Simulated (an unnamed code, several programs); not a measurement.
K₃As built on the BiF3 prototype, relaxed with r2SCAN in the unnamed code (plane waves, PAW): it is cubic, Fm-3m (No. 225); conventional cell a = 8.054 Å, 32.66 Å³ an atom. K has 4 K at 3.49 Å and 4 As at 3.49 Å; K has 8 K at 3.49 Å and 6 As at 4.03 Å; As has 14 K at 3.49–4.03 Å. The cell was then scaled with its shape and fractional coordinates held. The structure was generated, not taken from experiment, and needn't be the ground state; spin polarisation is off.

```
V (Å³/atom)  E (meV/atom)
     30.697          7.22
     31.676          1.80
     32.656          0.00
     34.615          5.20
```

Q: Pass a cubic E = c₀ + c₁u + c₂u² + c₃u³, with u = V − 32.411 Å³, through these points.

A: c₀ = 0.14, c₁ = -0.972, c₂ = 1.686, c₃ = -0.0920 (meV and Å³).

Q: Where is the minimum, and what bulk modulus follows?

A: dE/du = 0 at u = +0.295, so V₀ = 32.71 Å³. B = V₀ d²E/dV² = 32.71 × (2c₂ + 6c₃u) = 32.71 × 3.208 = 105 meV/Å³, and 1 meV/Å³ is 0.16022 GPa: 17 GPa. A third-order Birch-Murnaghan fit to all five points gives 32.71 Å³ and 17 GPa.

Q: Predict the energy and the pressure at the withheld volume, 33.636 Å³.

A: With u = +1.225: E ≈ 1.31 meV and P = −dE/dV ≈ -0.44 GPa. The run gives 1.29 meV and, from its stress, -0.44 GPa.

Time and hardware: 5 of the runs behind this (r2SCAN single point; inputs of 4 atoms) took 2.5 to 2.6 s of wall time each (median 2.5 s), on 2 threads of Arm Neoverse V2. Launch command: `dft run input.yaml --threads 2 --pin off --max-ram 2764MiB --backend cpu --events-out ev --progress --plain --runs-dir out`. The hosts were shared, so the times are rough. The unnamed code was a development build.
